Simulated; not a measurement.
Input

```yaml
crystal:
  lattice:
    - [0.0, 3.3967937365, 3.3967937365]
    - [3.3967937365, 0.0, 3.3967937365]
    - [3.3967937365, 3.3967937365, 0.0]
  atoms:
    - { symbol: Rb, position: [0.0, 0.0, 0.0] }
hamiltonian:
  xc: lda
  pseudopotentials:
    kind: paw_fr
    paw:
      Rb: "pseudopotentials/Rb.paw"
basis:
  ecutwfc: 420
  fft_grid_basis: typed
kpoints:
  mp_grid: { grid: [8, 8, 8], shift: [0, 0, 0] }
magnetization:
  noncollinear: true
  spin_orbit: true
scf:
  occupations: { method: fermi_dirac, width: 0.1 }
```

Terminal output

```
Warning: the record states the generating functional pbe (its physics header spells it `PBE`), which answers neither for hamiltonian.xc's functional nor for the lda family's — results may be inconsistent (PPs are generated against a specific XC)
Engine: dft, aarch64-unknown-linux-gnu
Pseudopotentials: kind: paw_fr
Pseudopotential: Rb, paw_fr, valence charge 9, recommended cutoff 420 eV (normal) 
Functional definition: SPW92
  exchange = slater_x
  correlation = pw_c
non-collinear run that drives no moment, with spin-orbit: no starting moment large enough to seed its density (crystal.atoms[].spin), no starting occupations that ask for one, no magnetisation constraint and no magnetic field, so the semilocal B_xc is pinned to zero
Crystal: 1 atoms, lattice volume = 78.386 Å³
Basis set: ecut = 420 eV, 1471 PW (Γ)
Bands: 18, of which v1, the nominal top of the filled ones, is band 9 counted from 1 (8 counted from 0)
Symmetry: 48 space group operations + 48 with time reversal
Magnetic group: BNS 225.117 (UNI 1619), of the structure as read, at distance tolerance 4.3e-5 Å
k-points: 29 of 512
Projection manifold: j_resolved (fully-relativistic pseudo-atomic orbitals)
Non-local potential: Rb, projectors of the file, l = 0: 3, l = 1: 4, l = 2: 4
PAW form: soft (Blöchl's): semilocal exchange-correlation on the pseudo side does not see the compensation charge
PAW frozen core: Rb, regenerated for the run's functional, and the local potential with it (the file was generated under x = pbe(κ = 0.804, μ = 0.2195149727645171), c = pbe(β = 0.06672455060314922))
PAW one-centre angular grid: Rb, 110 points (default); XC on 64 Gauss nodes
Initial density: superposition of atomic densities (chi_scale 0.1, normalization cell)
Initial wavefunctions: pseudopotential atomic-orbital guess
Functional: x = slater, c = lda
SCF iter   1: F=—  HF=-3171.272482 eV  |F-HF|=—  |Δ(HF+E_count)|=         —  Δρ=3.46e-3  dr2=1.89e-2  dr2_m=0.00e0 (ungated)  ethr=3.10e-3  |M|=0.00e0 ∫|m|=0.00e0 μB  |m|>n=0.0e0 m-floor=0.0e0 τ_xc=0.0e0  β_m=0.30  ⟨swp⟩=8.2  Hψ=1645  notcnv=0
spin=Noncollinear: Kerker preconditioning applied to the charge; magnetization (m_x, m_y, m_z) channels mix plain (no charge-response kernel on spin).
SCF iter   2: F=—  HF=-3171.269769 eV  |F-HF|=—  |Δ(HF+E_count)|=   2.71e-3  Δρ=2.71e-3  dr2=1.23e-2  dr2_m=0.00e0 (ungated)  ethr=2.10e-4  |M|=0.00e0 ∫|m|=0.00e0 μB  |m|>n=0.0e0 m-floor=0.0e0 τ_xc=0.0e0  β_m=0.54  ⟨swp⟩=1.2  Hψ=387  notcnv=0
SCF iter   3: F=—  HF=-3171.264756 eV  |F-HF|=—  |Δ(HF+E_count)|=   5.01e-3  Δρ=7.44e-4  dr2=1.09e-3  dr2_m=0.00e0 (ungated)  ethr=1.37e-4  |M|=0.00e0 ∫|m|=0.00e0 μB  |m|>n=0.0e0 m-floor=0.0e0 τ_xc=0.0e0  β_m=0.82  ⟨swp⟩=2.0  Hψ=351  notcnv=0
SCF iter   4: F=—  HF=-3171.264600 eV  |F-HF|=—  |Δ(HF+E_count)|=   1.57e-4  Δρ=1.48e-4  dr2=2.18e-5  dr2_m=0.00e0 (ungated)  ethr=1.22e-5  |M|=0.00e0 ∫|m|=0.00e0 μB  |m|>n=0.0e0 m-floor=0.0e0 τ_xc=0.0e0  β_m=0.91  ⟨swp⟩=2.0  Hψ=335  notcnv=0
SCF iter   5: F=—  HF=-3171.264637 eV  |F-HF|=—  |Δ(HF+E_count)|=   3.76e-5  Δρ=3.97e-5  dr2=2.95e-6  dr2_m=0.00e0 (ungated)  ethr=2.42e-7  |M|=0.00e0 ∫|m|=0.00e0 μB  |m|>n=0.0e0 m-floor=0.0e0 τ_xc=0.0e0  β_m=0.96  ⟨swp⟩=1.7  Hψ=269  notcnv=0
SCF iter   6: F=—  HF=-3171.264639 eV  |F-HF|=—  |Δ(HF+E_count)|=   1.86e-6  Δρ=1.45e-5  dr2=4.15e-7  dr2_m=0.00e0 (ungated)  ethr=3.28e-8  |M|=0.00e0 ∫|m|=0.00e0 μB  |m|>n=0.0e0 m-floor=0.0e0 τ_xc=0.0e0  β_m=0.98  ⟨swp⟩=1.6  Hψ=263  notcnv=0
SCF iter   7: F=-3171.264639 eV  HF=-3171.264639 eV  |F-HF|=1.87e-8  |Δ(HF+E_count)|=   2.69e-7  Δρ=3.52e-6  dr2=1.55e-8  dr2_m=0.00e0 (ungated)  ethr=1.11e-9  |M|=0.00e0 ∫|m|=0.00e0 μB  |m|>n=0.0e0 m-floor=0.0e0 τ_xc=0.0e0  ⟨swp⟩=2.1  Hψ=482  notcnv=0
SCF 1 converged in 7 iterations: F = -3171.264639 eV  dr2 = 1.55e-8
SCF converged after 7 iterations
Magnetization: |M| = 0.0000 μB,  M = (+0.0000, +0.0000, +0.0000) μB
Absolute magnetization: 0.0000 μB (∫|m|)
  site 0: m = (+0.0000, +0.0000, +0.0000) μB, |m| = 0.0000 μB  (R = 1.98 Å)
Free energy (F): -3171.264639 eV
Harris-Foulkes:  -3171.264639 eV  (|F-HF|=1.87e-8)
Internal energy: -3171.232967 eV  (E = F + TS)
E sigma→0 (E₀):  -3171.248803 eV
Entropy (-TS):   -0.031672 eV (-31.672 meV/atom)
Fermi energy:    2.351431 eV
--- Per-component energies (eV) ---
  E_band       = -114.215968
  E_kinetic    = 191.169084
  E_local      = -681.885460  (includes V_loc(G=0)·N_el)
  E_nonlocal   = 178.095858
  E_hartree    = 186.397461
  E_xc         = -127.539615
  E_vxc        = -134.395797  (∫ρ·V_xc dr)
  E_paw        = -2524.161432  (= ΣΔE_a)
  E_vpaw       = -39.994979  (= ΣTr[D̂ρ^β])
  E_aug_tail   = -0.000002  (compensation charges beyond the density's cutoff)
  E_ewald      = -393.580820
  E_core_change = 0.271959  (= ΣΔE_core)
  E_smearing   = -0.031672  (= −TS)
  E_closure    = 0.000000  (closes the sum)
  Σ components = -3171.264639   (vs F -3171.264639, Δ=0.00e0)
```

Timing: the run behind this took 2.2 s of wall time on 2 threads of Arm Neoverse V2. The host was shared, and the program was a development build.
